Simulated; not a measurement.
# Structure search for P2C2O

Theory: DFT PBE+D3(BJ), scalar-relativistic, plane waves, PAW. Settings: cutoff 420 eV, Γ-centred meshes spaced at most about 0.3 Å⁻¹, and about 0.25 Å⁻¹ or finer for metals (2π included), Gaussian smearing. No spin polarisation.

The zero of energy is the elements' standard structures at the same level (O₂ as a molecule); no fitted shifts are applied. The references include black phosphorus.

All energies are static (0 K, no zero-point motion). The comparison covers the computed candidates alone. For metals, differences of a few meV/atom aren't resolved. Kohn–Sham gaps at this level usually fall short of measured ones.

Invented guesses were relaxed alike, and ends that match in structure were merged. ΔE counts from the first row. Coordination counts C or P atoms around O (for each partner element, those within 1.25 times its shortest distance or 1.15 times the sum of covalent radii, where it is the nearest in units of that sum or under 1.3; a plus sign parts groups by distance over the sum of covalent radii; the shortest distance is added where it exceeds 1.18 times the sum of covalent radii; a slash parts the counts of unlike sites). The ends were matched against large subsets of the Crystallography Open Database and the Materials Project, so a missing match doesn't prove that a structure is unreported.

```csv
#,reached from,type and space group,atoms,Å³/atom,coordination,ΔE (meV/atom),gap on mesh (eV),in databases
1,"a relaxed cell, shaken at random and relaxed again",P1 (No. 1),10,10.4,O 1+1/2,0,1.07,no match
2,CaCu2S2 type (P-3m1),P-3m1 (No. 164),5,10.3,O 6 from 2.3 Å,529,0.00,no match
3,random cell,P6/mmm (No. 191),5,11.1,O 2,835,0.00,no match
4,Tb2ZnNi2 type (Immm),Immm (No. 71),5,12.2,O 4 from 2.3 Å,843,0.00,no match
5,YSi2Ir2 type (I4/mmm),I4/mmm (No. 139),5,8.4,O 8 from 2.4 Å,858,0.00,no match
6,Nd2TeO2 type (I4/mmm),I4/mmm (No. 139),5,8.8,O 2,924,0.00,no match
7,Dy2Ni2Sn type (Immm),Immm (No. 71),5,10.2,O 4 from 2.2 Å,1622,0.00,no match
8,random cell,P-3m1 (No. 164),5,11.8,O 6 from 2.1 Å,2078,0.00,no match
```

The lowest: Space group P1 (No. 1), triclinic, a = 2.921 Å, b = 4.855 Å, c = 7.497 Å, α = 84.5°, β = 79.6°, γ = 89.1°. P on its first site is surrounded by 3 C at 1.72–1.74 Å and 1 C at 1.88 Å; around P on its second site lie 1 O at 1.62 Å and 3 C at 1.73–1.74 Å; P on its third site is surrounded by 1 O at 1.61 Å, 1 C at 1.70 Å and 2 C at 1.81 Å; C on its first site has 4 P at 1.81–1.96 Å; around O on its first site lie 2 P at 1.62–1.68 Å; 5 more sites not described. Its energy over the elements is −0.142 eV/atom. It lies below the elements, which doesn't yet make it stable against other compounds or structures. An observed structure of this formula, if there is one, may be missing.

```cif
data_structure
_symmetry_space_group_name_H-M 'P1'
_symmetry_Int_Tables_number 1
_cell_length_a 2.9208
_cell_length_b 4.8551
_cell_length_c 7.4974
_cell_angle_alpha 84.484
_cell_angle_beta 79.650
_cell_angle_gamma 89.069
_cell_volume 104.10
loop_
_atom_site_label
_atom_site_type_symbol
_atom_site_symmetry_multiplicity
_atom_site_Wyckoff_symbol
_atom_site_fract_x
_atom_site_fract_y
_atom_site_fract_z
_atom_site_occupancy
P1 P 1 a 0.88498 0.35109 0.62681 1
P2 P 1 a 0.31919 0.82903 0.77106 1
P3 P 1 a 0.55833 0.22594 0.27628 1
P4 P 1 a 0.15243 0.71002 0.20181 1
C1 C 1 a 0.01071 0.37795 0.37138 1
C2 C 1 a 0.60024 0.87665 0.27846 1
C3 C 1 a 0.36187 0.17165 0.68407 1
C4 C 1 a 0.85057 0.67047 0.70875 1
O1 O 1 a 0.19303 0.85740 0.98748 1
O2 O 1 a 0.56864 0.42979 0.09390 1
```

The second: Space group P-3m1 (No. 164), trigonal, a = 2.871 Å, c = 7.241 Å. P is surrounded by 3 C at 1.75 Å and 3 O at 2.28 Å; C is surrounded by 3 P at 1.75 Å; O has 6 P at 2.28 Å. Counting C or P atoms around O, the first has O 1+1/2 and the second has O 6 from 2.3 Å. Shaken at random and relaxed again, row 2 falls into row 1, 0.53 eV/atom lower, so it is a saddle point or a shallow minimum. Cells without such a test can be saddle points. Some types were kept out of the candidates beforehand, so the set may lack a known form.
